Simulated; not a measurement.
**Co, beta-Sn type: geometry optimisation**

Computed with an electronic-structure code, DFT, RPBE, plane waves (420 eV) with PAW, scalar-relativistic. The PAW files were generated under PBE, with cores re-solved for the functional.

k-point mesh 15×15×10, Fermi-Dirac smearing 0.1 eV, no spin polarisation. Cell and atoms relax.

Starting structure:

```yaml
crystal:
  lattice:
    - [-2.1999784191, 2.1999784191, 1.2011882168]
    - [2.1999784191, -2.1999784191, 1.2011882168]
    - [2.1999784191, 2.1999784191, -1.2011882168]
  atoms:
    - { symbol: Co, position: [0.0, 0.0, 0.0] }
    - { symbol: Co, position: [0.75, 0.25, 0.5] }
hamiltonian:
  xc: rpbe
  pseudopotentials:
    kind: paw
    paw:
      Co: "pseudopotentials/Co.paw"
basis:
  ecutwfc: 420
  fft_grid_basis: typed
kpoints:
  mp_grid: { grid: [15, 15, 10], shift: [0, 0, 0] }
magnetization:
  spin_polarized: false
scf:
  occupations: { method: fermi_dirac, width: 0.1 }
relax:
  max_steps: 60
  f_tol: 0.01
  cell: {}
```

Task: The pressure at the start is 0.4 GPa. By how much does the volume change?

Result: From 11.63 to 11.16 Å³ per atom, -4.0 %. The final cell has a = 2.438 Å, b = 7.462 Å, c = 2.453 Å.

The cell has left the beta-Sn structure type; it ends in Cmcm.

Task: How much energy does the relaxation gain?

Result: 312.2 meV per atom.

The k-point mesh keeps fewer symmetry operations than the starting structure has, so the cell can leave it.

Spin polarisation is off here; a magnetic state may lie lower.

Cost: the RPBE relaxation behind this (2 atoms in its input) took 3.5 min of wall time on 2 threads of Arm Neoverse V2. Command: `dft run input.yaml --threads 2 --pin off --max-ram 5120MiB --backend cpu --events-out ev --progress --plain --runs-dir out`. The host was shared, and the program was a development build.
